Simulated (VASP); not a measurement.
## PtS: single point with r2SCAN+U

Crystal: PtS.

```xyz
2
Lattice="0.0000 2.8954 2.8954 2.8954 0.0000 2.8954 2.8954 2.8954 0.0000" Properties=species:S:1:pos:R:3 pbc="T T T"
Pt    0.0000    0.0000    0.0000
S     1.4477    1.4477    1.4477
```

The cell comes from a database or a generator and needn't be the stable form of this composition.

```json
{
  "Program": "VASP 6.6.1",
  "Task": "single point",
  "Functional": "r2SCAN",
  "Potentials or basis": "VASP PAW PBE potentials, release 64 (Pt, S)",
  "Cutoff": "520 eV",
  "k mesh": "6 × 6 × 6",
  "Occupations": "gaussian, width 0.05 eV",
  "Spin": "collinear spin, random start",
  "Starting moments": "[-0.06, 0.0] μB",
  "Hubbard terms": "Pt d U = 8 eV",
  "Further INCAR settings": "ALGO = Normal; EDIFF = 1e-07"
}
```

| Quantity | Value |
| --- | --- |
| Pressure | -19.1 GPa |
| Band gap on the k mesh | none (metal or under the smearing width) |
| Net moment | 0.00 μB per cell |
| Valence electrons inside the program's atomic spheres | Pt 9.60; S 3.47 |

Levels at points of the mesh, in eV from the Fermi level:
Spin up:
| k point | band 6 | band 7 | band 8 | band 9 | band 10 | band 11 |
| --- | --- | --- | --- | --- | --- | --- |
| (0.00, 0.00, 0.00) | -3.85 | 1.78 | 1.78 | 1.78 | 1.98 | 8.42 |
| (0.50, 0.00, 0.00) | -3.56 | -2.57 | 0.58 | 0.58 | 4.13 | 8.53 |
| (0.50, 0.50, 0.00) | -2.74 | -2.60 | -0.97 | -0.97 | 5.67 | 5.89 |
Spin down:
| k point | band 6 | band 7 | band 8 | band 9 | band 10 | band 11 |
| --- | --- | --- | --- | --- | --- | --- |
| (0.00, 0.00, 0.00) | -3.85 | 1.78 | 1.78 | 1.78 | 1.98 | 8.42 |
| (0.50, 0.00, 0.00) | -3.56 | -2.57 | 0.58 | 0.58 | 4.13 | 8.53 |
| (0.50, 0.50, 0.00) | -2.74 | -2.60 | -0.97 | -0.97 | 5.67 | 5.89 |

Eigenvalues of the final occupation matrices:
```csv
site,spin,trace,eigenvalues
site 1 d,1,4.45,0.85 0.85 0.85 0.95 0.95
site 1 d,2,4.45,0.85 0.85 0.85 0.95 0.95
```

Run time: 61 s on 1 thread of Intel(R) Xeon(R) Platinum 8559C (Emerald Rapids), with other jobs on the host, peak memory 0.19 GiB.

Caveat: the PAW data sets were made with another functional, which shifts forces and pressure a little. The state reached can hang on the start; a lower one may exist.
